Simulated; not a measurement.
# Relaxing PbW₃

Method: DFT PBE, scalar-relativistic, plane waves, PAW. Cutoff 420 eV, Γ-centred k mesh, Gaussian smearing, no spin polarisation in the final step.

The start puts PbW₃ on the A15 structure type (Pm-3n, No. 223), with Pb in place of Si, W in place of Cr, at a guessed volume.

```xyz
8
Lattice="5.4684 0.0000 0.0000 0.0000 5.4684 0.0000 0.0000 0.0000 5.4684" Properties=species:S:1:pos:R:3 pbc="T T T"
Pb    0.0000    0.0000    0.0000
Pb    2.7342    2.7342    2.7342
W     0.0000    2.7342    1.3671
W     0.0000    2.7342    4.1013
W     1.3671    0.0000    2.7342
W     4.1013    0.0000    2.7342
W     2.7342    4.1013    0.0000
W     2.7342    1.3671    0.0000
```

Cell and atoms relax at zero pressure; the relaxation can't lower the symmetry of the start. After a coarse first stage the cell is made exact in the group found at 0.06 Å.

Energies over the elements count from the elements' standard structures at the same level, with no empirical corrections.

Task: Describe the relaxed structure.

Result: It keeps Pm-3n (No. 223). The result has the A15 structure. Conventional cell: a = 5.203 Å. Pb has 12 W at 2.91 Å; around W lie 2 W at 2.60 Å, 4 Pb at 2.91 Å and 8 W at 3.19 Å.

Space group Pm-3n (No. 223). a = 5.203 Å, b = 5.203 Å, c = 5.203 Å, α = 90.00°, β = 90.00°, γ = 90.00°
| atom | site | symmetry | x | y | z |
| --- | --- | --- | --- | --- | --- |
| Pb | 2a | m-3. | 0.0000 | 0.0000 | 0.0000 |
| W | 6c | -4m.2 | 0.0000 | 0.5000 | 0.2500 |

Task: What are its volume, energy, density and gap?

Result: The volume per atom is 17.61 Å³, the density is 17.89 g/cm³ and the energy over the elements is 0.83 eV/atom. The gap on the 8×8×8 mesh is 0 eV (a metal).

The final run used a 8×8×8 mesh on its 8-atom cell and 0.10 eV smearing. The k mesh leaves about 4 meV/atom of noise in metals. Spin–orbit coupling is left out. A structure relaxed within its symmetry needn't be a true minimum.

Cost: 3 runs of about 2 core-minutes in all, on Intel Xeon Platinum 8375C (Ice Lake) (shared hosts).